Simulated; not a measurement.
TePt:

```
Pt Te
1.0
     3.95488    0.00000    0.00000
    -1.97744    3.42502    0.00000
     0.00000    0.00000    3.85976
Pt Te
1 1
Direct
  0.00000 0.00000 0.00000
  0.66667 0.33333 0.50000
```

Measurements of this composition are mostly on another form, of space group No. 166.

| Item | Value |
| --- | --- |
| Program | unnamed code |
| Task | relaxation of cell and atoms |
| Functional | r2SCAN |
| Dispersion | D4 |
| Potentials or basis | built-in PAW |
| Cutoff | 500 eV (not typed: the program's choice for these potentials) |
| k mesh | 8 × 8 × 7 |
| Occupations | fermi-dirac, width 0.05 eV |
| Spin | no spin polarisation |

At the start: volume 26.14 Å³/atom.

**Question.** Where does the relaxation end?

**Answer.** It ends after 7 steps and the volume is 21.93 Å³/atom (-16.1 %); space group P-6m2 (No. 187, to 0.05 Å).

The path:
| step | energy change (eV) | largest force (eV/Å) | volume (Å³) |
| --- | --- | --- | --- |
| 1 | 0.0000 | 0.0000 | 52.28 |
| 2 | -0.4119 | 0.0000 | 46.44 |
| 3 | -0.4715 | 0.0000 | 42.45 |
| 4 | -0.4871 | 0.0000 | 43.93 |
| 5 | -0.4877 | 0.0000 | 43.85 |
| 6 | -0.4877 | 0.0000 | 43.85 |
| 7 | -0.4866 | 0.0000 | 43.85 |

Final structure:
```
Pt Te
1.0
     3.81484    0.00000    0.00000
    -1.90742    3.30375    0.00000
     0.00000    0.00000    3.47931
Pt Te
1 1
Direct
  0.00000 0.00000 0.00000
  0.66667 0.33333 0.50000
```

Caveat: the volume moved by over 15 %; the plane-wave basis is chosen anew once the cell has moved, so the energies of steps on either side of that aren't comparable; pairwise dispersion overbinds metals, which lowers pressure and volume; the PAW data sets come from PBE, with cores solved anew for the run's functional, which leaves a small shift of forces and pressure.

Run time: the r2SCAN+D4 cell relaxation behind this (2 atoms in its input) needed 49 s on 2 threads of Arm Neoverse V1, with a peak memory of 0.5 GiB. Launch command: `dft run input.yaml --threads 2 --pin off --max-ram 5632MiB --backend cpu --events-out ev --progress --plain --runs-dir out`. The host was shared, so the time is rough. The program was a development build.
